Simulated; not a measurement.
Ga₄BiP₃, ordered on the zincblende lattice (P-4m2) with 8 atoms a cell: a relaxation of cell and atoms (r2SCAN). The starting cell comes from a relaxation with PBE.

input.yaml:
```yaml
crystal:
  lattice:
    - [4.0461412167, 0.0, 0.0]
    - [0.0, 4.0461412167, 0.0]
    - [0.0, 0.0, 11.534914905]
  atoms:
    - { symbol: P, position: [0.0, 0.0, 0.2314865415] }
    - { symbol: Ga, position: [0.0, 0.5, 0.1153937529] }
    - { symbol: P, position: [0.5, 0.5, 0.0] }
    - { symbol: Ga, position: [0.5, 0.0, 0.8846062471] }
    - { symbol: P, position: [0.0, 0.0, 0.7685134585] }
    - { symbol: Ga, position: [0.0, 0.5, 0.6530402997] }
    - { symbol: Bi, position: [0.5, 0.5, 0.5] }
    - { symbol: Ga, position: [0.5, 0.0, 0.3469597003] }
kpoints:
  mp_grid: { grid: [6, 6, 2] }
hamiltonian:
  xc: r2scan
scf:
  occupations: { method: fermi_dirac, width: 0.02 }
relax:
  f_tol: 0.005
  cell: {}
```

Run as `dft run input.yaml --threads 2 --pin off --max-ram 20275MiB --backend cpu --events-out ev --progress --plain --runs-dir out`. Wall time 46 s on 2 threads of AMD EPYC 7R13 Processor (Zen 3), with other jobs on the host, load about 1.6 per core; peak host memory 0.83 GiB.

Main lines of the log:
```
Functional definition: r2SCAN
  parameter k0 = 0.174
  parameter k1 = 0.065
  parameter a1 = 4.9479
  exchange = r2scan_x(k0 = k0, k1 = k1, a1 = a1)
  correlation = r2scan_c
Crystal: 8 atoms, lattice volume = 188.841 Å³
Basis set: ecut = 500 eV, 4835 PW (Γ)
Bands: 50, of which v1, the nominal top of the filled ones, is band 41 counted from 1 (40 counted from 0)
Symmetry: 8 space group operations
Space group: P-4m2 (ITA 115)
k-points: 20 of 72
relax step 1: F+E_penalty+E_count = -29852.04462282 eV  max|allowed force component| = 1.251e-1 eV/Å  Δτ_max = 0.0000 Å  P = -2.426 GPa  Ω = 188.841 Å³
relax step 2: F+E_penalty+E_count = -29852.06747629 eV  max|allowed force component| = 5.467e-1 eV/Å  Δτ_max = 0.0690 Å  P = +0.590 GPa  Ω = 180.978 Å³
relax step 3: F+E_penalty+E_count = -29852.10014829 eV  max|allowed force component| = 6.880e-2 eV/Å  Δτ_max = 0.0677 Å  P = +0.151 GPa  Ω = 181.699 Å³
relax step 4: F+E_penalty+E_count = -29852.10133373 eV  max|allowed force component| = 4.322e-3 eV/Å  Δτ_max = 0.0107 Å  P = -0.032 GPa  Ω = 182.176 Å³
relax step 5: F+E_penalty+E_count = -29852.09981333 eV  max|allowed force component| = 4.320e-3 eV/Å  Δτ_max = 0.0000 Å  P = -0.038 GPa  Ω = 182.176 Å³  (SCF on a basis re-selected at this cell)
SCF converged after 7 iterations
Free energy (F): -29852.099813 eV
Fermi energy:    8.120951 eV
--- Forces (eV/Å), atoms counted from 1 ---
  atom   1  P       0.00000      0.00000    -0.00268
  atom   2  Ga      0.00000      0.00000    -0.00426
  atom   3  P       0.00000      0.00000      0.00000
  atom   4  Ga      0.00000      0.00000      0.00426
  atom   5  P       0.00000      0.00000      0.00268
  atom   6  Ga      0.00000      0.00000    -0.00432
  atom   7  Bi      0.00000      0.00000      0.00000
  atom   8  Ga      0.00000      0.00000      0.00432
--- Stress (GPa, compression-positive) ---
       -0.039807       0.000000       0.000000
        0.000000      -0.039807       0.000000
        0.000000       0.000000      -0.035138
  P = ⅓ Tr σ = -0.0383 GPa (-0.383 kbar)
--- Relaxed structure (4 steps of the walk, 4 accepted, 1 SCFs on fresh bases) ---
  F+E_penalty+E_count = -29852.09981333 eV   max|allowed force component| = 4.320e-3 eV/Å
  cell:  # Å, volume = 182.1755 Å³
    - [4.002830, 0.000000, 0.000000]
    - [0.000000, 4.002830, 0.000000]
    - [0.000000, 0.000000, 11.369879]
  atoms:
    - { symbol: P, position: [0.000000, 0.000000, 0.232206] }
    - { symbol: Ga, position: [0.000000, 0.500000, 0.115831] }
    - { symbol: P, position: [0.500000, 0.500000, 0.000000] }
    - { symbol: Ga, position: [0.500000, 0.000000, 0.884169] }
    - { symbol: P, position: [0.000000, 0.000000, 0.767794] }
    - { symbol: Ga, position: [0.000000, 0.500000, 0.652047] }
    - { symbol: Bi, position: [0.500000, 0.500000, 0.500000] }
    - { symbol: Ga, position: [0.500000, 0.000000, 0.347953] }
```

The walk took 4 steps, besides SCFs solved again on a fresh basis, and changed the volume by -3.5 %. The last SCF, on a fresh basis, lies 6.9 meV an atom below the first. Final cell: the symmetry is P-4m2 (No. 115, tetragonal); conventional cell a = 4.003 Å, c = 11.370 Å, 22.77 Å³ an atom. P has 4 Ga at 2.40 Å; Ga has 4 P at 2.40 Å; Ga has 2 P at 2.40 Å and 2 Bi at 2.64 Å; Bi has 4 Ga at 2.64 Å.

Spin-unpolarised throughout. Whether this structure exists isn't addressed.
